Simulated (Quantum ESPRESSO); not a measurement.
# Simulated XPS, UPS and emission spectra of KZnF3, part 2 of 21

Wanted: projected DOS of KZnF3, weighted into photoemission and X-ray emission spectra, at several levels of theory.

Quantum ESPRESSO 7.5; DFT, PBE, plane waves, ultrasoft GBRV pseudopotentials, scalar-relativistic (the session's first sound run).

So far, pressure (GPa): step 2 (the base run: self-consistent run) 3.95.

## (3) The base run: levels for the DOS

The levels for the density of states are solved on the fixed potential, without another SCF cycle.

nscf.in

```
&control
  calculation = 'nscf'
  prefix = 'pes'
  outdir = './tmp'
  pseudo_dir = './pp'
  verbosity = 'high'
/
&system
  ibrav = 0
  nat = 5
  ntyp = 3
  ecutwfc = 40.0
  ecutrho = 200.0
  occupations = 'smearing'
  nbnd = 39
  smearing = 'fd'
  degauss = 0.00147
/
&electrons
  conv_thr = 3e-08
  mixing_beta = 0.5
  electron_maxstep = 120
  diago_full_acc = .true.
/
ATOMIC_SPECIES
Zn 65.3800 zn_pbe_v1.uspp.F.UPF
K 39.0983 k_pbe_v1.4.uspp.F.UPF
F 18.9984 f_pbe_v1.4.uspp.F.UPF
CELL_PARAMETERS angstrom
 4.050000000 0.000000000 0.000000000
 0.000000000 4.050000000 0.000000000
 0.000000000 0.000000000 4.050000000
ATOMIC_POSITIONS crystal
Zn 0.500000000 0.500000000 0.500000000
K 0.000000000 0.000000000 0.000000000
F 0.500000000 0.000000000 0.500000000
F 0.000000000 0.500000000 0.500000000
F 0.500000000 0.500000000 0.000000000
K_POINTS automatic
10 10 10 0 0 0
```

Command:

```bash
OMP_NUM_THREADS=1 mpirun -n 4 pw.x -nk 4 -in nscf.in > nscf.out
```

The log of the run:

```text
[banner, memory and clock lines left out]
Program PWSCF v.7.5 starts

          URL

     Atomic positions and unit cell read from directory:
     ./tmp/pes.save/

     Message from routine setup:
     using ibrav=0 with symmetry is DISCOURAGED, use correct ibrav instead

     G-vector sticks info

     bravais-lattice index     =            0
     lattice parameter (alat)  =       7.6534  a.u.
     unit-cell volume          =     448.2927 (a.u.)^3
     number of atoms/cell      =            5
     number of atomic types    =            3
     number of electrons       =        50.00
     number of Kohn-Sham states=           39
     kinetic-energy cutoff     =      40.0000  Ry
     charge density cutoff     =     200.0000  Ry
     Exchange-correlation=  SLA  PW   PBX  PBC
                           (   1   4   3   4   0   0   0)

     celldm(1)=   7.653391  celldm(2)=   0.000000  celldm(3)=   0.000000
     celldm(4)=   0.000000  celldm(5)=   0.000000  celldm(6)=   0.000000

     crystal axes: (cart. coord. in units of alat)
               a(1) = (   1.000000   0.000000   0.000000 )
               a(2) = (   0.000000   1.000000   0.000000 )
               a(3) = (   0.000000   0.000000   1.000000 )

     reciprocal axes: (cart. coord. in units 2 pi/alat)
               b(1) = (  1.000000  0.000000  0.000000 )
               b(2) = (  0.000000  1.000000  0.000000 )
               b(3) = (  0.000000  0.000000  1.000000 )

     PseudoPot. # 1 for Zn read from file:
     ./pp/zn_pbe_v1.uspp.F.UPF
     Pseudo is Ultrasoft, Zval = 20.0
     Generated by new atomic code, or converted to UPF format
     Using radial grid of  943 points,  6 beta functions with:
                l(1) =   0
                l(2) =   0
                l(3) =   1
                l(4) =   1
                l(5) =   2
                l(6) =   2
     Q(r) pseudized with  8 coefficients,  rinner =    1.100   1.100   1.100
                                                       1.100   1.100

     PseudoPot. # 2 for K  read from file:
     ./pp/k_pbe_v1.4.uspp.F.UPF
     Pseudo is Ultrasoft + core correction, Zval =  9.0
     Generated by new atomic code, or converted to UPF format
     Using radial grid of  841 points,  6 beta functions with:
                l(1) =   0
                l(2) =   0
                l(3) =   1
                l(4) =   1
                l(5) =   2
                l(6) =   2
     Q(r) pseudized with  6 coefficients,  rinner =    1.500   1.500   1.500
                                                       1.500   1.500

     PseudoPot. # 3 for F  read from file:
     ./pp/f_pbe_v1.4.uspp.F.UPF
     Pseudo is Ultrasoft, Zval =  7.0
     Generated by new atomic code, or converted to UPF format
     Using radial grid of  799 points,  4 beta functions with:
                l(1) =   0
                l(2) =   0
                l(3) =   1
                l(4) =   1
     Q(r) pseudized with  8 coefficients,  rinner =    0.950   0.950   0.950

     atomic species   valence    mass     pseudopotential
     Zn               20.00    65.38000     Zn( 1.00)
     K                 9.00    39.09830     K ( 1.00)
     F                 7.00    18.99840     F ( 1.00)

     48 Sym. Ops., with inversion, found

                                    s                        frac. trans.

      isym =  1     identity

 cryst.   s( 1) = (     1          0          0      )
                  (     0          1          0      )
                  (     0          0          1      )

 cart.    s( 1) = (  1.0000000  0.0000000  0.0000000 )
                  (  0.0000000  1.0000000  0.0000000 )
                  (  0.0000000  0.0000000  1.0000000 )

      isym =  2     180 deg rotation - cart. axis [0,0,1]

 cryst.   s( 2) = (    -1          0          0      )
                  (     0         -1          0      )
                  (     0          0          1      )

 cart.    s( 2) = ( -1.0000000  0.0000000  0.0000000 )
                  (  0.0000000 -1.0000000  0.0000000 )
                  (  0.0000000  0.0000000  1.0000000 )

      isym =  3     180 deg rotation - cart. axis [0,1,0]

 cryst.   s( 3) = (    -1          0          0      )
                  (     0          1          0      )
                  (     0          0         -1      )

 cart.    s( 3) = ( -1.0000000  0.0000000  0.0000000 )
                  (  0.0000000  1.0000000  0.0000000 )
                  (  0.0000000  0.0000000 -1.0000000 )

      isym =  4     180 deg rotation - cart. axis [1,0,0]

 cryst.   s( 4) = (     1          0          0      )
                  (     0         -1          0      )
                  (     0          0         -1      )

 cart.    s( 4) = (  1.0000000  0.0000000  0.0000000 )
                  (  0.0000000 -1.0000000  0.0000000 )
                  (  0.0000000  0.0000000 -1.0000000 )

      isym =  5     180 deg rotation - cart. axis [1,1,0]

 cryst.   s( 5) = (     0          1          0      )
[...]
cart.    s( 5) = (  0.0000000  1.0000000  0.0000000 )
[...]
isym =  6     180 deg rotation - cart. axis [1,-1,0]

 cryst.   s( 6) = (     0         -1          0      )
[...]
cart.    s( 6) = (  0.0000000 -1.0000000  0.0000000 )
[...]
isym =  7      90 deg rotation - cart. axis [0,0,-1]

 cryst.   s( 7) = (     0         -1          0      )
[...]
cart.    s( 7) = (  0.0000000  1.0000000  0.0000000 )
[...]
isym =  8      90 deg rotation - cart. axis [0,0,1]

 cryst.   s( 8) = (     0          1          0      )
[...]
cart.    s( 8) = (  0.0000000 -1.0000000  0.0000000 )
[...]
isym =  9     180 deg rotation - cart. axis [1,0,1]

 cryst.   s( 9) = (     0          0          1      )
[...]
cart.    s( 9) = (  0.0000000  0.0000000  1.0000000 )
[...]
isym = 10     180 deg rotation - cart. axis [-1,0,1]

 cryst.   s(10) = (     0          0         -1      )
[...]
cart.    s(10) = (  0.0000000  0.0000000 -1.0000000 )
[...]
isym = 11      90 deg rotation - cart. axis [0,1,0]

 cryst.   s(11) = (     0          0         -1      )
[...]
cart.    s(11) = (  0.0000000  0.0000000  1.0000000 )
[...]
isym = 12      90 deg rotation - cart. axis [0,-1,0]

 cryst.   s(12) = (     0          0          1      )
[...]
cart.    s(12) = (  0.0000000  0.0000000 -1.0000000 )
[...]
isym = 13     180 deg rotation - cart. axis [0,1,1]

[...]
1.0000   1.0000   1.0000   1.0000   1.0000   1.0000   1.0000   1.0000
     1.0000   0.0000   0.0000   0.0000   0.0000   0.0000   0.0000   0.0000
     0.0000   0.0000   0.0000   0.0000   0.0000   0.0000   0.0000

          k = 0.0000 0.0000 0.1000 (  1903 PWs)   bands (ev):

  -117.5276 -71.7450 -71.7450 -71.7450 -22.2491 -16.7500 -16.1450 -16.1331
    -5.7289  -5.7253  -5.7253   0.4657   0.7042   0.7042   1.3284   1.3284
     1.3624   1.6914   1.8470   2.7558   2.7917   2.7917   2.9702   2.9890
     2.9890   8.8585  13.6420  13.6475  14.3550  15.8674  15.8674  15.8873
    18.9057  19.0690  19.0690  23.7015  23.7015  23.9007  24.3232

     occupation numbers
     1.0000   1.0000   1.0000   1.0000   1.0000   1.0000   1.0000   1.0000
     1.0000   1.0000   1.0000   1.0000   1.0000   1.0000   1.0000   1.0000
     1.0000   1.0000   1.0000   1.0000   1.0000   1.0000   1.0000   1.0000
     1.0000   0.0000   0.0000   0.0000   0.0000   0.0000   0.0000   0.0000
     0.0000   0.0000   0.0000   0.0000   0.0000   0.0000   0.0000

          k = 0.0000 0.0000 0.2000 (  1915 PWs)   bands (ev):

[...]
18.6814  19.2855  19.2855  22.9119  22.9119  23.2769  23.4058

     occupation numbers
[...]
0.0000   0.0000   0.0000   0.0000   0.0000   0.0000   0.0000

          k = 0.0000 0.0000 0.3000 (  1924 PWs)   bands (ev):

[...]
18.4041  19.6367  19.6367  22.0899  22.1006  22.1006  22.8796

     occupation numbers
[...]
0.0000   0.0000   0.0000   0.0000   0.0000   0.0000   0.0000

          k = 0.0000 0.0000 0.4000 (  1912 PWs)   bands (ev):

[...]
17.9968  20.1083  20.1083  21.1797  21.3517  21.3517  22.4973

     occupation numbers
[...]
0.0000   0.0000   0.0000   0.0000   0.0000   0.0000   0.0000

          k = 0.0000 0.0000-0.5000 (  1936 PWs)   bands (ev):

[...]
17.3477  20.6619  20.6619  20.7065  20.7065  20.8639  22.3587

     occupation numbers
[...]
0.0000   0.0000   0.0000   0.0000   0.0000   0.0000   0.0000

          k = 0.0000 0.1000 0.1000 (  1905 PWs)   bands (ev):

[...]
18.7405  19.1363  19.2157  23.0545  23.2594  24.1719  24.2035

     occupation numbers
[...]
0.0000   0.0000   0.0000   0.0000   0.0000   0.0000   0.0000

          k = 0.0000 0.1000 0.2000 (  1916 PWs)   bands (ev):

[...]
18.4683  19.3316  19.4729  22.2818  22.3986  23.3509  23.9996

     occupation numbers
[...]
0.0000   0.0000   0.0000   0.0000   0.0000   0.0000   0.0000

          k = 0.0000 0.1000 0.3000 (  1923 PWs)   bands (ev):

[...]
occupation numbers
[...]
k = 0.0000 0.1000 0.4000 (  1910 PWs)   bands (ev):

[...]
occupation numbers
[...]
k = 0.0000 0.1000-0.5000 (  1912 PWs)   bands (ev):

[...]
occupation numbers
[...]
k = 0.0000 0.2000 0.2000 (  1917 PWs)   bands (ev):

[...]
occupation numbers
[...]
k = 0.0000 0.2000 0.3000 (  1924 PWs)   bands (ev):

[...]
occupation numbers
[...]
k = 0.0000 0.2000 0.4000 (  1913 PWs)   bands (ev):

[...]
occupation numbers
[...]
k = 0.0000 0.2000-0.5000 (  1916 PWs)   bands (ev):

[...]
occupation numbers
[...]
k = 0.0000 0.3000 0.3000 (  1911 PWs)   bands (ev):

[...]
occupation numbers
[...]
k = 0.0000 0.3000 0.4000 (  1915 PWs)   bands (ev):

[...]
k = 0.0000 0.3000-0.5000 (  1922 PWs)   bands (ev):

[...]
k = 0.0000 0.4000 0.4000 (  1933 PWs)   bands (ev):

[...]
k = 0.0000 0.4000-0.5000 (  1930 PWs)   bands (ev):

[...]
k = 0.0000-0.5000-0.5000 (  1924 PWs)   bands (ev):

[...]
k = 0.1000 0.1000 0.1000 (  1902 PWs)   bands (ev):

[...]
k = 0.1000 0.1000-0.5000 (  1918 PWs)   bands (ev):

[...]
k = 0.1000 0.2000-0.5000 (  1918 PWs)   bands (ev):

[...]
k = 0.1000 0.3000-0.5000 (  1916 PWs)   bands (ev):

[...]
k = 0.1000 0.4000-0.5000 (  1914 PWs)   bands (ev):

[...]
k = 0.1000-0.5000-0.5000 (  1936 PWs)   bands (ev):

[...]
k = 0.2000 0.2000 0.4000 (  1924 PWs)   bands (ev):

[...]
k = 0.2000 0.2000-0.5000 (  1924 PWs)   bands (ev):

[...]
k = 0.2000 0.3000 0.3000 (  1906 PWs)   bands (ev):

[...]
k = 0.2000 0.3000 0.4000 (  1912 PWs)   bands (ev):

[...]
k = 0.2000 0.3000-0.5000 (  1910 PWs)   bands (ev):

[...]
k = 0.2000 0.4000 0.4000 (  1907 PWs)   bands (ev):

[...]
k = 0.2000 0.4000-0.5000 (  1916 PWs)   bands (ev):

[...]
k = 0.2000-0.5000-0.5000 (  1916 PWs)   bands (ev):

[...]
k = 0.3000 0.3000 0.3000 (  1914 PWs)   bands (ev):

[...]
k = 0.3000 0.3000 0.4000 (  1911 PWs)   bands (ev):

[...]
k = 0.3000 0.3000-0.5000 (  1910 PWs)   bands (ev):

[...]
occupation numbers
[...]
k = 0.3000 0.4000 0.4000 (  1901 PWs)   bands (ev):

[...]
occupation numbers
[...]
k = 0.3000 0.4000-0.5000 (  1904 PWs)   bands (ev):

[...]
occupation numbers
[...]
k = 0.3000-0.5000-0.5000 (  1900 PWs)   bands (ev):

[...]
occupation numbers
[...]
k = 0.4000 0.4000 0.4000 (  1908 PWs)   bands (ev):

[...]
18.0740  18.5605  18.5605  19.5640  19.5640  19.6720  25.5992

     occupation numbers
[...]
0.0000   0.0000   0.0000   0.0000   0.0000   0.0000   0.0000

          k = 0.4000 0.4000-0.5000 (  1904 PWs)   bands (ev):

[...]
17.8723  18.3825  18.9395  19.1954  19.2358  19.6806  25.8630

     occupation numbers
[...]
0.0000   0.0000   0.0000   0.0000   0.0000   0.0000   0.0000

          k = 0.4000-0.5000-0.5000 (  1900 PWs)   bands (ev):

[...]
18.0774  18.0774  18.9710  19.0180  19.2807  19.2807  26.2953

     occupation numbers
[...]
0.0000   0.0000   0.0000   0.0000   0.0000   0.0000   0.0000

          k =-0.5000-0.5000-0.5000 (  1904 PWs)   bands (ev):

  -117.5276 -71.7451 -71.7451 -71.7451 -22.2024 -16.2825 -16.2825 -16.2825
    -5.8892  -5.8892  -5.8892  -1.4187  -0.4774  -0.4774   0.4887   0.4887
     0.4887   2.9195   2.9195   2.9195   3.3529   3.3529   3.3529   4.8047
     4.8047  13.2886  13.2886  13.2886  15.0878  17.0997  17.2955  17.2955
    18.3333  18.3333  18.3333  19.0635  19.0635  19.0635  26.9962

     occupation numbers
     1.0000   1.0000   1.0000   1.0000   1.0000   1.0000   1.0000   1.0000
     1.0000   1.0000   1.0000   1.0000   1.0000   1.0000   1.0000   1.0000
     1.0000   1.0000   1.0000   1.0000   1.0000   1.0000   1.0000   1.0000
     1.0000   0.0000   0.0000   0.0000   0.0000   0.0000   0.0000   0.0000
     0.0000   0.0000   0.0000   0.0000   0.0000   0.0000   0.0000

     the Fermi energy is     6.8163 ev
     (compare with:     6.8159 eV, computed in scf)

     XML data file, pseudopotentials, collected wavefunctions

                                        0.00s GPU  (     642 calls)
```

It took 19 s on 4 MPI ranks of Arm Neoverse V1, shared host.

(Part 2 of 21 ends here.)

[Logs are printed without paths, hosts, clocks, repeated set-up lines and the standing remarks that a program may print on its own settings, such as how far it seeks lower states.]

[Hosts, paths, dates, database ids (printed as entryN), source tags and the programs' standing remarks are cut or masked in the printed files.]

[Maps of the electrostatic potential energy from the unnamed code leave out the sawtooth potential of an applied field or a dipole correction, so their vacuum need not be flat; work functions include it.]

[Peak lists hold at most the 14 tallest peaks of each spectrum; further lines can be left out.]
